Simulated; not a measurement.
Two states of EuTa$_{2}$NbO$_{6}$

```
CELL_PARAMETERS angstrom
4.02565 -0.03773 0.05799
-0.03773 4.00641 0.09084
0.11660 0.18265 8.17655
ATOMIC_POSITIONS crystal
O 0.00202 0.50826 0.22048
O 0.99415 0.51242 0.78263
O 0.48836 0.49968 0.49540
O 0.49286 0.49237 0.00284
Eu 0.00007 0.99296 0.99887
O 0.49455 0.00356 0.22322
O 0.49923 0.00649 0.77650
Ta 0.50495 0.48788 0.25857
Ta 0.49382 0.50373 0.74308
Nb 0.00500 0.99594 0.53196
```

Single point with r2SCAN. Cutoff 500 eV, PAW datasets, 5×5×3 (shifted by 0, 0, 0.5 steps) k mesh, methfessel-paxton filling (width 0.0197 eV).

State A: Eu5 up, Nb10 down (collinear spin). State B: Eu5 up, Nb10 up (collinear spin).

Task: Which state is lower, and how do they differ?

Result: State A is lower by 2.9 meV an atom at zero smearing. So small a gap isn't resolved on this mesh where a state is a metal.

```csv
state,free energy (meV/atom),largest moment in a small sphere (μB),net moment (μB/cell),gap on mesh (eV),pressure (GPa),largest force (eV/Å)
A,0.0,6.66,2.43,metal,-6.3,2.80
B,2.9,6.68,11.57,metal,-5.9,2.66
```

Origin: a cell with a point defect, so it need not be a known compound. Caveats: semilocal functionals often miss the gap of such magnets; the k mesh is coarse if the cell is a metal; atoms or cell far from equilibrium; f shells without a U or exact exchange are poorly placed.

Of two timed runs behind this (inputs of 10 atoms), the shorter needed 82 s of wall time and the longer 96 s, on 2 threads (processor not recorded). The program was a development build.
